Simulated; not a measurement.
```yaml
crystal:
  lattice:
    - [0.0, 3.1260052975, 3.1260052975]
    - [3.1260052975, 0.0, 3.1260052975]
    - [3.1260052975, 3.1260052975, 0.0]
  atoms:
    - { symbol: "Y", position: [0.0, 0.0, 0.0] }
    - { symbol: Se, position: [0.25, 0.25, 0.25] }
basis:
  ecutwfc: 420
  ecutrho_ratio: 4
kpoints:
  mp_grid: { grid: [10, 10, 10] }
hamiltonian:
  xc: pbe
scf:
  occupations: { method: gaussian, width: 0.05 }
output:
  forces: true
  stress: true
  eigenvalues: true
```

**Question.** What does this input ask for?

**Answer.** It asks for a single-point calculation of YSe with PBE (scalar-relativistic), a cutoff of 420 eV (density cutoff 4 times that), a Γ-centred 10×10×10 mesh and Gaussian smearing of 0.05 eV, without spin polarisation. Forces, stress and eigenvalues are wanted.

**Question.** How large is the problem?

**Answer.** 27 valence electrons, 1243 plane waves at Γ, 24 symmetry operations and 47 irreducible k-points; it took 6 SCF iterations in all.

Launched as:
```sh
dft run input.yaml --threads 2 --pin off --max-ram 2662MiB --backend cpu --events-out ev --progress --plain --runs-dir out
```

**Question.** About how long does the run take on 2 threads of Arm Neoverse V2, with other jobs on the host, and how much memory does it need?

**Answer.** About 2.2 s, with a peak of 0.37 GiB.

This is a trial structure; measured cells of the compound in the Crystallography Open Database are in space group Fm-3m (rock salt).
